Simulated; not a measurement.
All numbers below come from DFT PBE, scalar-relativistic, plane waves, PAW. Settings: cutoff 420 eV, Γ-centred meshes spaced at most about 0.3 Å⁻¹ (2π included), Gaussian smearing. No spin polarisation.

All energies are static (0 K, no zero-point motion).

Two forms of Ga2SnSe4 were relaxed alike.

A.

```xyz
7
Lattice="-2.7865 2.7865 6.8386 2.7865 -2.7865 6.8386 2.7865 2.7865 -6.8386" Properties=species:S:1:pos:R:3 pbc="T T T"
Ga    2.7865    0.0000    3.4193
Ga    0.0000    2.7865    3.4193
Sn    0.0000    0.0000    0.0000
Se   -1.2376    1.2376    8.7837
Se    1.2376   -1.2376    8.7837
Se    1.5489    1.5489   -1.9451
Se    1.2376    1.2376    4.8935
```

B.

```xyz
7
Lattice="-3.8308 3.8308 3.1467 3.8308 -3.8308 3.1467 3.8308 3.8308 -3.1467" Properties=species:S:1:pos:R:3 pbc="T T T"
Ga    3.8308    0.0000    0.0000
Ga    0.0000    3.8308    0.0000
Sn    0.0000    0.0000    0.0000
Se    5.1605   -1.3297    1.5733
Se    2.5012    1.3297    1.5733
Se    1.3297    5.1605    1.5733
Se   -1.3297    2.5012    1.5733
```

Task: Which form is favoured at zero pressure, and by what margin per atom?

Result: B is lower, by 60 meV/atom. A has space group I-42m (No. 121), 30.3 Å³/atom and a gap of 0.51 eV on its mesh; B has space group I422 (No. 97), 26.4 Å³/atom and a gap of 1.34 eV. Counting Se atoms around Ga and Sn (those within 1.25 times the shortest such distance or 1.15 times the sum of covalent radii, 1.27 where that leaves under three; the shortest distance is added where it exceeds 1.18 times the sum of covalent radii), A has Ga 4, Sn 4 and B has Ga 4, Sn 8 from 3.2 Å. The denser one is the lower, and pressure would at first widen the difference. In A, Ga has 4 Se at 2.47 Å; Sn is surrounded by 4 Se at 2.93 Å; around Se lie 2 Ga at 2.47 Å and 1 Sn at 2.93 Å. In B, around Ga lie 4 Se at 2.45 Å, 2 Ga at 3.15 Å and 2 Sn at 3.83 Å; Sn has 8 Se at 3.24 Å and 4 Ga at 3.83 Å; Se has 2 Ga at 2.45 Å and 2 Sn at 3.24 Å. Both come from invented guesses.

Kohn–Sham gaps at this level usually fall short of measured ones. Cells relaxed within their symmetry can be saddle points.
